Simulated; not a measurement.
# Hf/AlN/Zr: conductance against the thickness of the layer, part 3 of 6

Wanted: T(E), the conductance and its decay constant for Hf/AlN/Zr. The lower electrode is Hf hcp(0001), the upper one Zr hcp(0001); the barrier is AlN zinc blende(111) (whole bilayers). In the first transport cell, after relaxation, the nearest pair of electrode and barrier is Hf–N at 2.10 Å, along the normal, at the lower face and Zr–Al at 3.28 Å, at a slant, at the upper one. All share a net of side 3.2 Å, which strains the lower electrode by +0.0 %, the upper one by -0.9 % and the barrier by +2.9 %, against typed lattice constants near PBE's. The first steps treat the bulk electrodes alone.

PBE DFT, plane waves, PAW files (the session's first sound run).

So far. Step 4 (Relaxing the interfaces): The largest force component on a free atom ends at 0.016 eV/Å. At one or more of this run's solves the program warned of density in the dipole ramp over its bound, where dipole, forces and levels can be off.

## (5) The open system: T(E)

This step: PBE DFT, plane waves, PAW files; ballistic transmission by layer matching between semi-infinite leads.

System of this step: Hf/AlN/Zr. The cell holds 28 atoms: 11 Hf, 3 N, 3 Al and 11 Zr. Its edges and angles: a = 3.200 Å, b = 3.200 Å, c = 75.984 Å, α = 90.0°, β = 90.0°, γ = 120.0°. Regions: left electrode, 11 atoms (11 Hf); barrier, 6 atoms (3 N and 3 Al); right electrode, 11 atoms (11 Zr). Vacuum lies along c.

The relaxed core is set between ideal electrode layers (this cell holds 6 atomic planes between the electrodes; where that differs from the relaxed slab, whole periods were copied in or cut out without a new relaxation), which the solver continues as semi-infinite leads. A wide energy window on a coarse mesh (12×12) shows where the Fermi level lies against the barrier's bands; the projected density of states shows how far the metals' states reach in.

The input, input.yaml:

```yaml
crystal:
  lattice:
    - [3.2, 0.0, 0.0]
    - [-1.6, 2.7712812921, 0.0]
    - [0.0, 0.0, 75.9840169471]
  atoms:
    - { symbol: Hf, position: [0.33333333, 0.66666667, 0.0921246373] }
    - { symbol: Hf, position: [0.0, 0.0, 0.1255433705] }
    - { symbol: Hf, position: [0.33333333, 0.66666667, 0.1589621037] }
    - { symbol: Hf, position: [0.0, 0.0, 0.1923808368] }
    - { symbol: Hf, position: [0.33333333, 0.66666667, 0.22579957] }
    - { symbol: Hf, position: [0.0, 0.0, 0.2592183032] }
    - { symbol: Hf, position: [0.33333333, 0.66666667, 0.2926370364] }
    - { symbol: Hf, position: [0.0, 0.0, 0.3260557696] }
    - { symbol: Hf, position: [0.33333333, 0.66666667, 0.3594745028] }
    - { symbol: Hf, position: [0.0, 0.0, 0.392893236] }
    - { symbol: Hf, position: [0.33333333, 0.66666667, 0.4275942784] }
    - { symbol: "N", position: [0.33333333, 0.66666667, 0.4551911049] }
    - { symbol: Al, position: [0.66666667, 0.33333333, 0.4629250804] }
    - { symbol: "N", position: [0.66666667, 0.33333333, 0.4879618062] }
    - { symbol: Al, position: [0.0, 0.0, 0.4961294796] }
    - { symbol: "N", position: [0.0, 0.0, 0.5211625479] }
    - { symbol: Al, position: [0.33333333, 0.66666667, 0.5299578843] }
    - { symbol: Zr, position: [0.66666667, 0.33333333, 0.5656734511] }
    - { symbol: Zr, position: [0.0, 0.0, 0.5988348609] }
    - { symbol: Zr, position: [0.66666667, 0.33333333, 0.6331726945] }
    - { symbol: Zr, position: [0.0, 0.0, 0.667510528] }
    - { symbol: Zr, position: [0.66666667, 0.33333333, 0.7018483615] }
    - { symbol: Zr, position: [0.0, 0.0, 0.7361861951] }
    - { symbol: Zr, position: [0.66666667, 0.33333333, 0.7705240286] }
    - { symbol: Zr, position: [0.0, 0.0, 0.8048618621] }
    - { symbol: Zr, position: [0.66666667, 0.33333333, 0.8391996957] }
    - { symbol: Zr, position: [0.0, 0.0, 0.8735375292] }
    - { symbol: Zr, position: [0.66666667, 0.33333333, 0.9078753627] }
kpoints:
  mp_grid: { grid: [12, 12, 1] }
scf:
  occupations: { method: fermi_dirac, width: 0.1 }
  max_iter: 150
hamiltonian:
  xc: pbe
output:
  transmission:
    kmesh: [12, 12]
    e_range: [-2, 3]
    de: 0.1
    leads: [[4, 6], [22, 24]]
  dos: { projected: true, e_range: [-6, 5], de: 0.05 }
  write_potential: true
  write_density: true
  volumetric_format: npy
  elf: true
```

Command:

```sh
$ dft run input.yaml --threads 4 --pin off --max-ram 10240MiB --backend cpu --events-out ev --progress --plain --runs-dir out
```

Numbers of over 12 decimals in the logs are rounded to 6 here.

What it wrote:

```text
[...]
Crystal: 28 atoms, lattice volume = 673.834 Å³
Basis set: ecut = 420 eV, 13333 PW (Γ)
Bands: 266, of which v1, the nominal top of the filled ones, is band 221 counted from 1 (220 counted from 0)
Symmetry: 6 space group operations
[...]
k-points: 19 of 144 (time reversal used)
[...]
SCF iter   1: F=—  HF=-221727.450979 eV  |F-HF|=—  |Δ(HF+E_count)|=         —  Δρ=1.03e-2  dr2=2.97e2  ethr=1.77e-3  ⟨swp⟩=5.8  Hψ=18112  notcnv=0  defer=13
[...]
SCF iter  11: F=-221726.952925 eV  HF=-221726.952925 eV  |F-HF|=1.34e-8  |Δ(HF+E_count)|=   4.25e-9  Δρ=5.71e-7  dr2=1.72e-8  ethr=2.26e-11  ⟨swp⟩=3.1  Hψ=10101  notcnv=0
SCF 1 converged in 11 iterations: F = -221726.952925 eV  dr2 = 1.72e-8
[...]
transmission: 135 of 1349 steps passed
transmission: 270 of 1349 steps passed
[...]
transmission: 1349 of 1349 steps passed
WARN: The output density's exchange-correlation potential varies sharply where the density is thin. Do not read a vacuum level from v_tot or v_xc, or from such a field of the output density. On a cell that repeats whose density bears no net charge and no dipole along the vacuum's axis use v_es (v_loc + v_h of the components); under efield.dipole_correction with no amplitude use v_es + v_field, which holds any externa [...]
SCF converged after 11 iterations
Free energy (F): -221726.952925 eV
[...]
Internal energy: -221726.130821 eV  (E = F + TS)
E sigma→0 (E₀):  -221726.541873 eV
Entropy (-TS):   -0.822104 eV (-29.361 meV/atom)
Fermi energy:    12.805603 eV
[...]
--- Band table (eV; the first three rows and the last of 19) ---
  k-point 0: bands = [... 217 lower, 13.6133, 13.6133, 13.6203, 13.6203, 13.6686, 13.6686, 13.6824, 13.6843, ... 41 higher]
  k-point 1: bands = [... 217 lower, 13.3587, 13.4040, 13.4322, 13.4920, 13.5047, 13.5298, 13.5482, 13.5737, ... 41 higher]
  k-point 2: bands = [... 217 lower, 12.8775, 12.9056, 12.9863, 13.0413, 13.1062, 13.1158, 13.1765, 13.1800, ... 41 higher]
  k-point 18: bands = [... 217 lower, 11.9321, 12.0911, 12.3725, 12.6251, 12.6713, 12.6750, 12.7775, 12.8207, ... 41 higher]
--- Transmission ---
  basis      : 85 plane waves across, 71 finite elements along
  points     : 19, standing for a mesh of 12 x 12
  energies   : 51 from -2.000000 to 3.000000 eV about the Fermi level, 0.100000 eV apart; the leads are filled to 0.000000 eV, and channels, transmission and decay are at 0.000000 eV
  crystal 0  : Hf2, at the sites [4, 6], period 5.0786 Å, over 25.39 Å; its Hamiltonian steps by up to 87.0 meV: too much for a lead, lay more layers or, if its atoms are ordered, name the step of that order
    offset         : up to 0.0000 Å between an atom of the period and one for which it stands
    channels       : 7.083333e-1 a spin
    conductance    : none, the energies end too early or step too widely for 300 K: set another output.transmission.e_range or a lower de, or, where they end at an eighth of basis.ecutwfc, a higher one
    slowest decay  : 0.1010 /Å at (0.1667, 0.0833)
  crystal 1  : Zr2, at the sites [22, 24], period 5.2183 Å, over 26.09 Å; its Hamiltonian steps by up to 20.1 meV
[...]
channels       : 5.972222e-1 a spin
[...]
slowest decay  : 0.0335 /Å at (0.3333, 0.1667)
  junction   : crystal 0 to crystal 1, 19.12 to 52.72 Å
    transmission   : 9.513216e-4 a spin
[...]
```

Run time: 7.6 min. Hardware: 4 threads of Arm Neoverse V1, shared host; peak memory 5.7 GiB; 28 min of CPU time.

The column dr2 measures how far the density is from self-consistency, as an energy; F and HF (Harris–Foulkes) agree once it is small.

This step gave:

| Property | Result |
| --- | --- |
| free energy | -221726.9529 eV |
| Fermi energy | 12.81 eV |
| level to which the leads are filled | 0 eV from the Fermi level |
| transmission at the Fermi level (a spin, zone mean) | 9.51e-4 |
| channels of the lower lead | 0.7083 |
| channels of the upper lead | 0.5972 |
| potential step in the lower lead | 87 meV |
| potential step in the upper lead | 20.1 meV |

One spin. Transmission, zone mean against energy, zero at the Fermi level:

energy (eV), transmission, zone mean and a bar:
```
    -2.00     0.0009 
    -1.90     0.0016 
    -1.70     0.0040 #
    -1.60     0.0046 ##
    -1.50     0.0050 ##
    -1.30     0.0047 ##
    -1.20     0.0192 ########
    -1.10     0.0072 ###
    -0.90     0.0108 ####
    -0.80     0.0053 ##
    -0.60     0.0026 #
    -0.50     0.0024 #
    -0.40     0.0032 #
    -0.20     0.0025 #
    -0.10     0.0014 
     0.00     0.0010 
     0.20     0.0018 #
     0.30     0.0020 #
     0.40     0.0021 #
     0.60     0.0692 ############################
     0.70     0.0165 ######
     0.80     0.0186 #######
     0.90     0.0530 #####################
     1.00     0.0371 ###############
     1.10     0.0743 ##############################
     1.20     0.0549 ######################
     1.40     0.0499 ####################
     1.50     0.0326 #############
     1.60     0.0076 ###
     1.80     0.0013 
     1.90     0.0015 
     2.10     0.0012 
     2.20     0.0008 
     2.30     0.0006 
     2.50     0.0020 #
     2.60     0.0321 #############
     2.70     0.0049 ##
     2.90     0.0022 #
     3.00     0.0056 ##
```

One spin. Open channels, zone mean against energy, zero at the Fermi level:

| energy (eV) | lower lead | upper lead |
| --- | --- | --- |
| -2.00 | 0.535 | 0.785 |
| -1.80 | 0.451 | 0.743 |
| -1.70 | 0.368 | 0.576 |
| -1.50 | 0.785 | 0.743 |
| -1.30 | 1.02 | 0.812 |
| -1.10 | 1.44 | 0.993 |
| -1.00 | 1.48 | 1.15 |
| -0.80 | 1.40 | 1.27 |
| -0.60 | 0.875 | 1.35 |
| -0.40 | 0.417 | 0.646 |
| -0.30 | 0.458 | 0.562 |
| -0.10 | 0.528 | 0.604 |
| 0.00 | 0.708 | 0.597 |
| 0.10 | 0.75 | 1 |
| 0.20 | 0.958 | 1.33 |
| 0.40 | 1.10 | 1.10 |
| 0.60 | 1.47 | 1.68 |
| 0.80 | 1.17 | 1.33 |
| 0.90 | 1.38 | 1.24 |
| 1.10 | 1.20 | 1.18 |
| 1.30 | 0.896 | 0.931 |
| 1.40 | 0.729 | 1.41 |
| 1.60 | 1.18 | 1.23 |
| 1.80 | 1.20 | 1.20 |
| 2.00 | 0.979 | 1.12 |
| 2.10 | 1.03 | 1.03 |
| 2.30 | 0.993 | 1.16 |
| 2.50 | 1.03 | 1.13 |
| 2.70 | 1.09 | 1.17 |
| 2.80 | 1.13 | 1.01 |
| 3.00 | 1.09 | 1.09 |

Transmission over k1 and k2. At 0.0000 eV from the Fermi level.

Ten even steps from '0' (0.00 × 1e-3) to '9' (6.97 × 1e-3):
```
000000002442
000000000404
200000000244
000006000002
000069960000
000009090000
000006996000
020000060000
244200000000
040400000000
024420000000
000200000200
```
Columns: k1 (b1) from -0.5 to 0.417; rows upwards: k2 (b2) from -0.5 to 0.417.

Open channels of the lower lead over k1 and k2. At 0.0000 eV from the Fermi level.

Values, 12 rows by 12 columns:
```
0.00 0.00 0.00 0.00 0.00 0.00 0.00 0.00 2.00 2.00 2.00 2.00
2.00 0.00 0.00 0.00 0.00 0.00 0.00 0.00 2.00 2.00 2.00 2.00
2.00 0.00 0.00 0.00 0.00 0.00 0.00 0.00 0.00 2.00 2.00 2.00
2.00 0.00 0.00 0.00 1.00 1.00 1.00 0.00 0.00 0.00 2.00 2.00
0.00 0.00 0.00 0.00 1.00 2.00 2.00 1.00 0.00 0.00 0.00 0.00
0.00 0.00 0.00 0.00 1.00 2.00 2.00 2.00 1.00 0.00 0.00 0.00
0.00 0.00 0.00 0.00 0.00 1.00 2.00 2.00 1.00 0.00 0.00 0.00
2.00 2.00 2.00 0.00 0.00 0.00 1.00 1.00 1.00 0.00 0.00 0.00
2.00 2.00 2.00 2.00 0.00 0.00 0.00 0.00 0.00 0.00 0.00 0.00
2.00 2.00 2.00 2.00 2.00 0.00 0.00 0.00 0.00 0.00 0.00 0.00
0.00 2.00 2.00 2.00 2.00 0.00 0.00 0.00 0.00 0.00 0.00 0.00
0.00 0.00 2.00 2.00 2.00 0.00 0.00 0.00 2.00 2.00 2.00 0.00
```
Columns: k1 (b1) from -0.5 to 0.417; rows upwards: k2 (b2) from -0.5 to 0.417.

Open channels of the upper lead over k1 and k2. At 0.0000 eV from the Fermi level.

Values, 12 rows by 12 columns:
```
0.00 0.00 0.00 0.00 0.00 0.00 0.00 0.00 2.00 2.00 2.00 2.00
0.00 0.00 0.00 0.00 0.00 0.00 0.00 0.00 0.00 2.00 0.00 2.00
2.00 0.00 0.00 0.00 0.00 0.00 0.00 0.00 0.00 2.00 2.00 2.00
0.00 0.00 0.00 0.00 2.00 2.00 2.00 0.00 0.00 0.00 0.00 2.00
0.00 0.00 0.00 0.00 2.00 2.00 2.00 2.00 0.00 0.00 0.00 0.00
0.00 0.00 0.00 0.00 2.00 2.00 2.00 2.00 2.00 0.00 0.00 0.00
0.00 0.00 0.00 0.00 0.00 2.00 2.00 2.00 2.00 0.00 0.00 0.00
0.00 2.00 0.00 0.00 0.00 0.00 2.00 2.00 2.00 0.00 0.00 0.00
2.00 2.00 2.00 2.00 0.00 0.00 0.00 0.00 0.00 0.00 0.00 0.00
0.00 2.00 0.00 2.00 0.00 0.00 0.00 0.00 0.00 0.00 0.00 0.00
0.00 2.00 2.00 2.00 2.00 0.00 0.00 0.00 0.00 0.00 0.00 0.00
0.00 0.00 0.00 2.00 0.00 0.00 0.00 0.00 0.00 2.00 0.00 0.00
```
Columns: k1 (b1) from -0.5 to 0.417; rows upwards: k2 (b2) from -0.5 to 0.417.

Projected DOS an atom over height of the atomic layer and energy from the Fermi level. Layers: Hf Hf Hf Hf Hf Hf Hf Hf Hf Hf Hf N Al N Al N Al Zr Zr Zr Zr Zr Zr Zr Zr Zr Zr Zr; projections on atoms miss part of the total, and the computed bands can run out at the top of the range; a column is the mean of 2 neighbouring layers, the last of those left over.

Ten even steps from '_' (0.00 states/eV) to '@' (1.78 states/eV), each cell a mean:
```
--..........__....::::::::==
==::::::::..____..::------==
++==----==..____::--------++
**########::____++##******##
**######%%==____++@@@@@@%%##
@@%%%%%%%%==____++@@@@@@@@@@
%%%%@@@@##==____++%%@@@@%%@@
%%==========____::==++++**@@
++------==..____++**++++++**
##@@%%%%@@::____==##%%%%@@@@
##******++::____++######**##
--========..____--==++++++++
==++++++++::____--%%########
++======++==::::::********++
------------====::==++==++--
--======--++++==............
::::::::::====--............
..........++====..__________
..........--::::____________
__........::::..____________
__________::::::____________
__________......____________
```
Columns: height of the atomic layer (Å) from 8.27 to 67.7 (not evenly spaced); rows upwards: energy from the Fermi level (eV) from -6 to 3.15.

Electrostatic potential energy in the ca plane at fractional y = 0.000, with atoms of Hf and Al and N and Zr within 0.2 Å of it. With pseudopotentials it is smooth inside the atoms' cores, unlike the true potential.

Values in eV, 5 rows by 16 columns, each cell a mean:
```
 13  13 -13 -22   9  13  13  15  13  12   0   0  -7   0  15  14
  4  10   7   3  12   4   8  13   8  13   9   9  13   8  13  10
 -2   8  12  11  13  -1   5  11   4  13  13  13  13   5  11   7
  7  11   1  -6  11   8  10  13  10  13   5   5  10   9  14  11
 14  13 -16 -23   8  14  14  15  13  12   0   1 -14  -5  15  15
```
Columns run along c (16.0 Å, from fractional 0.35 to 0.56 of the cell; values clipped at the 3rd and 97th percentile), rows up along a (3.2 Å). Atoms in or near the plane, at fractional coordinates: Hf at (0.39, 0.00), Al at (0.50, 0.00), N at (0.52, 0.00).

Valence density in the ca plane at fractional y = 0.000, with atoms of Hf and Al and N and Zr within 0.2 Å of it. It is the smooth field of the valence electrons, not physical close to the nuclei.

Ten steps, logarithmic in the rise over the least value, from '0' (0.1 e/Å³) to '9' (3.9 e/Å³), each cell a mean:
```
00010000221014689974211123333369999633333333
12232111233323467753211223333347887432333332
23444322344422234443222235543234444323345432
34555323455421012222222346653223332223466532
34554323445421123332222345543233333223455432
23343212344322345543211234433335665322344332
11111101232123578864211123333358998533333333
00000000120014689974201123333469999743333333
```
Columns run along c (16.0 Å, from fractional 0.44 to 0.65 of the cell), rows up along a (3.2 Å). Atoms in or near the plane, at fractional coordinates: Al at (0.50, 0.00), N at (0.52, 0.00), Zr at (0.60, 0.00).

ELF in the ca plane at fractional y = 0.000, with atoms of Hf and Al and N and Zr within 0.2 Å of it. It is the smooth field of the valence electrons, not physical close to the nuclei.

Ten even steps from '0' (0.02) to '9' (0.87), each cell a mean:
```
76775259997236765410000000110001897578411234
22234225763134322111233211245421478997322221
12112321211331122102578621367862135775335311
23312443234531134114799832467862001221256313
13212432122431133113789731467862013443355312
11123213431132221102456421257742257887323311
54454138985135543210111100123101698898411223
88885269998236777520000000010001896168411245
```
Columns run along c (16.0 Å, from fractional 0.35 to 0.56 of the cell), rows up along a (3.2 Å). Atoms in or near the plane, at fractional coordinates: Hf at (0.39, 0.00), Al at (0.50, 0.00), N at (0.52, 0.00).

At the Fermi level the transmission is 9.5e-4, as a zone mean for one spin on this coarse mesh. At the Fermi level the layers of this cell's barrier hold from 0.0081 to 0.11 states an eV and atom. In the worse lead the potential repeats within 87 meV, which the program flags as too much for a lead, so G carries that doubt.

(Continued in part 4 of 6.)

[Logs are printed without paths, hosts, clocks, repeated set-up lines and the standing remarks that a program may print on its own settings, such as how far it seeks lower states.]

[Hosts, paths, dates, database ids (printed as entryN), source tags and the programs' standing remarks are cut or masked in the printed files.]
